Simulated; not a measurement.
The elements of this relaxed trial crystal are hidden behind letters.

```
lattice vectors (Å)
   7.2582    0.0000    0.0000
  -3.6291    6.2858    0.0000
   0.0000    0.0000    5.1343
fractional positions
X 0.6667 0.3333 0.5000
X 0.3333 0.6667 0.5000
Z 0.6072 0.6072 0.1741
Z 0.0000 0.6072 0.8259
Z 0.6072 0.0000 0.8259
Z 0.3928 0.3928 0.8259
Z 0.0000 0.3928 0.1741
Z 0.3928 0.0000 0.1741
```

These are results of DFT PBE, scalar-relativistic, plane waves, PAW, not measurements. Plane waves to 420 eV, a 6×6×6 mesh through Γ for the 8-atom cell and 0.10 eV Gaussian smearing; no spin polarisation.

```
Space group                              : P-31m (No. 162)
Conventional cell                        : a = 7.258 Å, c = 5.134 Å
Volume per atom                          : 29.28 Å³
Density                                  : 4.42 g/cm³
Formation energy                         : +0.11 eV/atom
Gap on the 6×6×6 mesh of the 8-atom cell : 0 eV (a metal)
```

Energies are uncorrected and count from the elements' standard states at the same level.

Problem. X is a p-block element of period 4 and Z is a p-block element of period 4. Which elements are they?

Solution. X = As, Z = Se, so the formula is AsSe3. Density times volume gives a mean mass of 4.42 × 29.28/1.6605 = 77.9 u per atom, and this set has 78.0 u. As is surrounded by 6 Se at 2.79 Å; around Se lie 1 Se at 2.37 Å and 2 As at 2.79 Å. Other sets within the hints have nearly the same mass, so mass alone doesn't settle it; this one was computed.

Symmetry constrained the relaxation, so the result can be a saddle point. Another cell of the same search, in R-3m, lies 121 meV/atom lower, so this cell isn't the stable form at this level.

Run times: 3 of the runs behind this (PBE cell relaxation; inputs of 8 atoms) needed 86 s to 11 min of wall time each, on one thread of Intel Xeon Platinum 8375C (Ice Lake). Launch command: `dft run input.yaml --threads 1 --pin off --max-ram 2560MiB --backend cpu --events-out ev --progress --plain --runs-dir out`. The hosts were shared, so the times are rough. The program was a development build.
